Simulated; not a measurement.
Below is a relaxed structure of Hf3ZrSe8. The cell was found from a structure generator's guess, not taken from experiment.

Method: DFT PBE, scalar-relativistic, plane waves, PAW. Cutoff 420 eV, Γ-centred mesh, Gaussian smearing, no spin polarisation.

```
CELL_PARAMETERS angstrom
6.54536 0.00000 0.00000
0.00000 7.55856 0.00000
-0.01186 0.00000 7.00738
ATOMIC_POSITIONS crystal
Zr 0.00000 0.00000 0.00000
Hf 0.50000 0.74985 0.00000
Hf 0.00000 0.50000 0.00000
Hf 0.50000 0.25015 0.00000
Se 0.83185 0.74839 0.77470
Se 0.33260 0.50000 0.77530
Se 0.83185 0.25161 0.77470
Se 0.33537 0.00000 0.77467
Se 0.16815 0.74839 0.22530
Se 0.66740 0.50000 0.22470
Se 0.16815 0.25161 0.22530
Se 0.66463 0.00000 0.22533
```

Formation energies are uncorrected and refer to the elements' standard structures at the same level.

**Question.** What space group does it have?

**Answer.** P2/m (No. 10), with Zr and Hf ordered on cadmium iodide sites. Conventional cell: a = 6.545 Å, b = 7.559 Å, c = 7.007 Å, β = 90.1°. Around Zr lie 6 Se at 2.70–2.71 Å and 6 Hf at 3.78 Å; Hf on a site of symmetry 2 has 6 Se at 2.69 Å, 4 Hf at 3.78 Å and 2 Zr at 3.78 Å; Hf on a site of symmetry 2/m is surrounded by 6 Se at 2.69 Å, 4 Hf at 3.78 Å and 2 Zr at 3.78 Å; around Se on a site of symmetry 1 lie 2 Hf at 2.69 Å and 1 Zr at 2.70 Å; 2 more sites not described.

**Question.** What is its formation energy per atom?

**Answer.** −1.346 eV/atom. It lies below the elements, which doesn't yet make it stable against other compounds or structures.

**Question.** Is it a metal?

**Answer.** No, the gap on the 6×6×6 mesh is 0.50 eV.

The last run used a 6×6×6 mesh for its 12-atom cell and Gaussian smearing of 0.02 eV. No dispersion correction is applied, so the spacing and binding between layers, chains or molecules are poorly described. These runs have no spin–orbit coupling, which can matter for Hf. Kohn–Sham gaps at this level usually fall short of measured ones. The reference form of Se is held partly by dispersion forces, which this level lacks. A later test with randomly moved atoms ended 1 meV/atom lower on a coarse mesh, in P2 at a loose tolerance, which is no clear verdict on its stability.

Wall times with 12 atoms in the input, where recorded: PBE single point, 11 s; PBE cell relaxation, 92 s. They ran on 4 threads of Intel Xeon Platinum 8488C (Sapphire Rapids). Launch command: `dft run input.yaml --threads 4 --pin off --max-ram 8192MiB --backend cpu --events-out ev --progress --plain --runs-dir out`. This isn't a like-for-like benchmark. The hosts were shared, and the program was a development build.
